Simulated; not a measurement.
**An O vacancy next to H started in the widest void in α-quartz SiO2, 72 atoms, charge 0**

All numbers come from an electronic-structure code (PAW, plane waves, no spin–orbit coupling) at the single k point (¼, ¼, ¼) without its symmetry partners. The atoms were relaxed with PBEsol in a fixed cell; other functionals are single points on those atoms unless said otherwise. The valence top and gap of the host come from its small cell on a dense mesh, with the band extrema sought between the mesh points, lined up by the mean potential, PBEsol gap 5.72 eV, HSE06 gap 7.67 eV, r²SCAN gap 6.49 eV.

Cell: a = 9.902 Å, b = 9.902 Å, c = 10.886 Å, α = 90.00°, β = 90.00°, γ = 120.00°.

Nearest atoms after relaxation, from the placed atom (for vacancies from the middle of the vacant sites): Si at 1.57 Å, Si at 1.92 Å, O at 2.57 Å, O at 2.58 Å, O at 2.62 Å, O at 2.69 Å, O at 2.93 Å, O at 3.09 Å.

Chemical potentials μ are those of reference phases of the elements at zero temperature by the same functional (the usual solids, diamond for C, grey Sn, and the molecules H2, N2, O2, F2, Cl2, Br2 and S8).

```
functional  E(defect) − E(host) − Σ nμ + q·E_VBM (eV)  monopole (eV)  alignment (eV)  formation energy at E_F = VBM (eV)  moment (μB)             wall time, shared host
    PBEsol                                       6.74           0.00            0.00                                6.74          1.0  12 s on NVIDIA GB200 (relaxation)
     HSE06                                       7.06           0.00            0.00                                7.06          1.0               20 s on NVIDIA GB200
    r²SCAN                                       7.13           0.00            0.00                                7.13          1.0                5 s on NVIDIA GB200
```

HSE06 one-electron levels near the gap (the ten most localised at most), from the host's valence top:

```csv
level (eV),spin,filling,atoms sharing it,element of the atom with most weight
-0.30,up,1.00,33.0,spread
-0.15,up,1.00,34.6,spread
-0.13,up,1.00,32.7,spread
-0.13,down,1.00,34.6,spread
-0.09,up,1.00,36.3,spread
-0.08,up,1.00,35.6,spread
-0.04,up,1.00,33.5,spread
-0.03,down,1.00,32.8,spread
4.28,up,1.00,5.2,Si
6.89,down,0.00,5.6,Si
```

r²SCAN one-electron levels near the gap (the ten most localised at most), from the host's valence top:

| level (eV) | spin | filling | atoms sharing it | element of the atom with most weight |
| --- | --- | --- | --- | --- |
| -0.30 | up | 1.00 | 33.9 | spread |
| -0.28 | up | 1.00 | 32.3 | spread |
| -0.14 | up | 1.00 | 35.0 | spread |
| -0.13 | down | 1.00 | 33.7 | spread |
| -0.12 | up | 1.00 | 31.8 | spread |
| -0.12 | down | 1.00 | 33.8 | spread |
| -0.04 | up | 1.00 | 33.2 | spread |
| -0.03 | down | 1.00 | 31.7 | spread |
| 3.87 | up | 1.00 | 5.4 | Si |
| 5.93 | down | 0.00 | 5.8 | Si |

All elements are taken at their own reference at once; growth conditions shift these energies, within the limits that competing phases set.

One k point and a cell of this size can leave errors of several tenths of an eV in such numbers.
